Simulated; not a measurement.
Computed with an electronic-structure code, DFT PBE, scalar-relativistic, plane waves, PAW. Settings: cutoff 420 eV, Γ-centred meshes spaced at most about 0.3 Å⁻¹, and about 0.25 Å⁻¹ or finer for metals (2π included), Gaussian smearing. No spin polarisation.

All energies are static (0 K, no zero-point motion).

Question: Order these relaxed structures of Sb2Te4O by energy, lowest first, with the energy over the lowest of them.
A. Space group C2/m (No. 12), monoclinic, a = 6.580 Å, b = 6.423 Å, c = 9.608 Å, β = 108.4°. Around Sb lie 1 Te at 2.92 Å, 1 Te at 3.12 Å and 4 Te at 3.30–3.35 Å; Te on a site of symmetry -1 has 2 O at 2.30 Å, 4 Te at 3.21–3.29 Å and 2 Sb at 3.30 Å; Te on a site of symmetry m is surrounded by 1 Sb at 2.92 Å, 1 Sb at 3.12 Å, 2 Sb at 3.35 Å and 1 O at 3.45 Å; around O lie 4 Te at 2.30 Å and 2 Te at 3.45 Å.
B. Space group C2/m (No. 12), monoclinic, a = 9.142 Å, b = 4.061 Å, c = 14.365 Å, β = 101.3°. Around Sb lie 1 O at 1.98 Å and 2 Te at 2.85 Å; Te on its first site has 2 Sb at 2.85 Å; around Te on its second site lie 1 Te at 2.72 Å and 2 Te at 3.13 Å; around O lie 2 Sb at 1.98 Å.
C. Space group P4/mmm (No. 123), tetragonal, a = 4.601 Å, c = 10.464 Å. Sb is surrounded by 2 O at 2.30 Å and 4 Te at 3.14 Å; Te on a site of symmetry mmm is surrounded by 4 Te at 3.25 Å and 4 Te at 3.85 Å; around Te on a site of symmetry 4mm lie 4 Sb at 3.14 Å and 4 Te at 3.85 Å; around O lie 4 Sb at 2.30 Å.

Answer: B (0 meV/atom), C (121 meV/atom), A (164 meV/atom). Counting Sb or Te atoms around O (for each partner element, those within 1.25 times its shortest distance or 1.15 times the sum of covalent radii, where it is the nearest in units of that sum or under 1.3): B has O 2; C has O 4; A has O 4. B holds Te–Te pairs (shortest 2.72 Å) (bonds between like non-metal atoms; other contacts aren't counted). All come from invented guesses.

Weakly bound directions are ill-defined at this level, which has no dispersion term (C2/m at 37.3 Å³/atom, P4/mmm), and this can change margins and order among such cells. Spin–orbit coupling, which can matter for Sb and Te, is left out. Cells relaxed within their symmetry can be saddle points. Some candidate types were left out of the draw beforehand, so a known form may be missing.
